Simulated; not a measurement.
Write the native input for the program that does the following.

```
Task                : single point
Functional          : PBE
Potentials or basis : built-in PAW
Cutoff              : 420 eV (not typed: the program's choice for these potentials)
k mesh              : 8 × 8 × 8
Occupations         : fermi-dirac, width 0.05 eV
Spin                : no spin polarisation
```

Crystal: TiAs.

```
Ti As
1.0
     3.19461    0.00000    0.00000
     0.00000    3.19461    0.00000
     0.00000    0.00000    3.19461
Ti As
1 1
Direct
  0.50000 0.50000 0.50000
  0.00000 0.00000 0.00000
```

The cell was built by a generator and needn't be a form met in nature.

The input as run:

input.yaml

```yaml
crystal:
  lattice:
    - [3.19461, 0.0, 0.0]
    - [0.0, 3.19461, 0.0]
    - [0.0, 0.0, 3.19461]
  atoms:
    - { symbol: Ti, position: [0.5, 0.5, 0.5] }
    - { symbol: As, position: [0.0, 0.0, 0.0] }
hamiltonian:
  xc: pbe
  pseudopotentials: { kind: paw }
kpoints:
  mp_grid: { grid: [8, 8, 8] }
scf:
  occupations: { method: fermi_dirac, width: 0.05 }
output:
  forces: true
  stress: true
  eigenvalues: true
```

Potentials or basis: built-in PAW.

The run is started by

```sh
$ dft run input.yaml --threads 2 --pin off --max-ram 5632MiB --backend cpu --events-out ev --progress --plain --runs-dir out
```

Results of the run:

```
Pressure               : -0.2 GPa
Band gap on the k mesh : none (metal or under the smearing width)
```

Run time: 1.9 s on 2 threads of Intel(R) Xeon(R) Processor @ 2.50GHz (Skylake/Cascade Lake), on a shared host, peak memory 0.34 GiB.
